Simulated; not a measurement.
MgS (honeycomb monolayer) was put through the program (plane waves). It starts from the PBE minimum.

The cell given to it:
```xyz
2
Lattice="4.0986 0.0000 0.0000 -2.0493 3.5495 0.0000 0.0000 0.0000 24.6000" Properties=species:S:1:pos:R:3 pbc="T T F"
Mg    0.0000    2.3663    8.2016
S     2.0493    1.1832    8.1984
```
Two periodic directions, a and b.

Output, abridged:
```
Functional definition: SPW92
Crystal: 2 atoms, lattice volume = 357.881 Å³
Basis set: ecut = 420 eV, 6947 PW (Γ)
Bands: 12, of which v1, the nominal top of the filled ones, is band 8 counted from 1 (7 counted from 0)
Symmetry: 6 space group operations
Space group: P3m1 (ITA 156)
k-points: 7 of 36 (time reversal used)
preconditioner: auto → none  [insulator: Δε(μ)=3.113 eV  σ=0.020 eV  ℏωp=5.6 eV]
SCF 1 converged in 7 iterations: F = -2773.129605 eV  dr2 = 1.16e-8
relax step 1: F+E_penalty+E_count = -2773.12960477 eV  max|allowed force component| = 3.992e-3 eV/Å  Δτ_max = 0.0000 Å  P = -1.106 N/m  Ω = 357.881 Å³
SCF 2 converged in 5 iterations: F = -2773.140911 eV  dr2 = 1.47e-7
relax step 2: F+E_penalty+E_count = -2773.14091118 eV  max|allowed force component| = 2.513e-3 eV/Å  Δτ_max = 0.0006 Å  P = -0.597 N/m  Ω = 352.684 Å³
SCF 3 converged in 5 iterations: F = -2773.145188 eV  dr2 = 1.49e-7
relax step 3: F+E_penalty+E_count = -2773.14518784 eV  max|allowed force component| = 5.673e-4 eV/Å  Δτ_max = 0.0008 Å  P = +0.045 N/m  Ω = 346.738 Å³
SCF 4 converged in 6 iterations: F = -2773.145136 eV  dr2 = 1.22e-12
relax step 4: F+E_penalty+E_count = -2773.14513615 eV  max|allowed force component| = 4.700e-4 eV/Å  Δτ_max = 0.0000 Å  P = +0.045 N/m  Ω = 346.738 Å³  (SCF on a basis re-selected at this cell)
SCF converged after 6 iterations
Free energy (F): -2773.145136 eV
Fermi energy:    -4.388917 eV
--- Per-component energies (eV) ---
  E_band       = -516.895938
  E_kinetic    = 184.190930
  E_local      = -10968.821396
  E_nonlocal   = 125.624171
  E_hartree    = 5150.630270
  E_xc         = -125.155437
  E_vxc        = -125.304103
  E_paw        = -840.004848
  E_vpaw       = -33.846054
  E_ewald      = 3700.087496
  E_core_change = 0.303677
--- 2D stress c σ (N/m, compression-positive) ---
        0.044932       0.000000       0.000000
        0.000000       0.044932       0.000000
        0.000000       0.000000       0.000000
  P = ½ c Tr σ = 0.0449 N/m
--- Relaxed structure (3 steps of the walk, 3 accepted, 1 SCFs on fresh bases) ---
  F+E_penalty+E_count = -2773.14513615 eV   max|allowed force component| = 4.700e-4 eV/Å
  cell:  # Å, volume = 346.7375 Å³
    - [4.034294, 0.000000, 0.000000]
    - [-2.017147, 3.493801, 0.000000]
    - [0.000000, 0.000000, 24.600000]
  atoms:
    - { symbol: Mg, position: [0.333333, 0.666667, 0.333343] }
    - { symbol: S, position: [0.666667, 0.333333, 0.333323] }
```

Task: Write the input file that gave this output.

Result:
```yaml
crystal:
  # lattice and atoms as above
  periodic: [true, true, false]
kpoints:
  mp_grid: { grid: [6, 6, 1] }
hamiltonian:
  xc: lda
scf:
  occupations: { method: fermi_dirac, width: 0.02 }
relax:
  f_tol: 0.005
  cell: {}
```
A stress in N/m and a mesh with one point along c mark a sheet. The relax steps with a changing cell volume need the relax block with cell. This is the file that was run; thresholds and some counts can't be read off the log exactly.

Task: It took 19 s on 1 × NVIDIA H100 80GB HBM3 with 2 threads of AMD EPYC 7R13 Processor (Zen 3), with other jobs on the host, load about 3.4 per core. What peak of host memory did it reach?

Result: About 1.3 GiB.

These are computed values for a spin-unpolarised cell that may be hypothetical; none is a measurement.
